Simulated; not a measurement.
Level of theory: DFT PBE, scalar-relativistic, plane waves, PAW. Settings: cutoff 420 eV, Γ-centred meshes spaced at most about 0.3 Å⁻¹, and about 0.25 Å⁻¹ or finer for metals (2π included), Gaussian smearing. No spin polarisation.

Each guess is relaxed in cell and atoms at zero pressure, on a coarse mesh first where it starts far from rest and then on a converged one. The steps can't lower the symmetry of the start, but it can rise. Energies are static (0 K, no zero-point motion).

Two unrelaxed guesses for CaTa₂:

A.

```xyz
3
Lattice="4.4853 0.0000 0.0000 0.0000 4.4853 0.0000 0.0000 0.0000 3.4433" Properties=species:S:1:pos:R:3 pbc="T T T"
Ca    2.2427    2.2427    1.7217
Ta    0.0000    2.2427    0.0000
Ta    2.2427    0.0000    0.0000
```

B.

```xyz
3
Lattice="-1.7892 1.7892 4.1019 1.7892 -1.7892 4.1019 1.7892 1.7892 -4.1019" Properties=species:S:1:pos:R:3 pbc="T T T"
Ca    0.0000    0.0000    0.0000
Ta    0.0000    0.0000    2.7319
Ta    0.0000    0.0000    5.4719
```

Question: Do they relax into the same structure? If not, which is lower?

Answer: No. B ends lower, by 0.47 eV/atom. A: P4/mmm at 23.1 Å³/atom → P4/mmm at 27.5 Å³/atom; B: I4/mmm at 17.5 Å³/atom → I4/mmm (MoSi2 (C11b) type) at 23.5 Å³/atom. Counting all near atoms (those within 1.25 times the shortest distance at each site; a plus sign parts nearer from farther groups), the end of A has Ca 12, Ta 4 and the end of B has Ca 14, Ta 4+1. End of A. Conventional cell: a = 3.727 Å, c = 5.931 Å. Around Ca lie 8 Ta at 3.50 Å and 4 Ca at 3.73 Å; Ta has 4 Ta at 2.64 Å, 4 Ca at 3.50 Å and 4 Ta at 3.73 Å. End of B. Conventional cell: a = 3.544 Å, c = 11.249 Å. Ca has 10 Ta at 3.33–3.40 Å and 4 Ca at 3.54 Å; around Ta lie 4 Ta at 2.71 Å, 5 Ca at 3.33–3.40 Å and 4 Ta at 3.54 Å.

Ends held by symmetry can be saddle points. Even the lowest of the cells shown lies +0.51 eV/atom against the elements. These runs have no spin–orbit coupling, which can matter for Ta. Some types were kept out of the candidates beforehand, so the set may lack a known form.
